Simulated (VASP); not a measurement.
**Ni5C2: net moment per atom by level of theory**

```
CELL_PARAMETERS angstrom
2.49200 0.00000 0.00000
-1.24600 2.15814 0.00000
0.00000 0.00000 23.33600
ATOMIC_POSITIONS crystal
Ni 0.00000 0.00000 0.27854
Ni 0.33333 0.66667 0.36570
Ni 0.66667 0.33333 0.45286
Ni 0.00000 0.00000 0.54002
Ni 0.33333 0.66667 0.62719
C 0.33333 0.66667 0.72146
C 0.66667 0.33333 0.72146
```

| rung | level | program and potentials | cutoff (eV) | k mesh | smearing | net moment per atom (μB) | notes |
| --- | --- | --- | --- | --- | --- | --- | --- |
| LDA | LDA | VASP, LDA PAW files C, Ni, 520 eV | 520 | 12 × 12 × 1 | fermi-dirac 0.05 | 0.40 | - |
| GGA | PBE | VASP, PBE PAW files C, Ni, 520 eV | 520 | 12 × 12 × 1 | fermi-dirac 0.05 | 0.48 | - |
| GGA + dispersion | PBE+D3(BJ) | VASP, PBE PAW files C, Ni, 520 eV | 520 | 12 × 12 × 1 | fermi-dirac 0.05 | 0.48 | - |
| GGA + dispersion | PBE+D4 | VASP, PBE PAW files C, Ni, 520 eV | 520 | 12 × 12 × 1 | fermi-dirac 0.05 | 0.48 | - |

Task: single point. All rows: collinear spin, ferromagnetic start. Smearing widths are in eV. The cell was made for these runs and isn't a measured one. For a metal such meshes aren't converged. Meshes are those of the run's cell of 7 atoms unless a note names another. A magnetic state is the one that its parallel start led to; the crystal's real order can differ. Runs on faulty files, with rough fits or with known faults for this quantity aren't shown. No row holds spin-orbit coupling.

By rung: LDA 0.40; GGA 0.48; GGA + dispersion 0.48 (μB).

Wall times with 7 atoms in the input: LDA single point, 5.8 min; PBE+D4 single point, 5.9 min; PBE single point, 6.5 min; PBE+D3(BJ) single point, 6.6 min. They ran on one MPI rank of Intel Xeon 6975P-C (Granite Rapids). Launch command: `mpirun -np 1 vasp_std > vasp.out`. The times give a sense of scale, and aren't a controlled comparison. The hosts were shared with other jobs, which can slow a run.
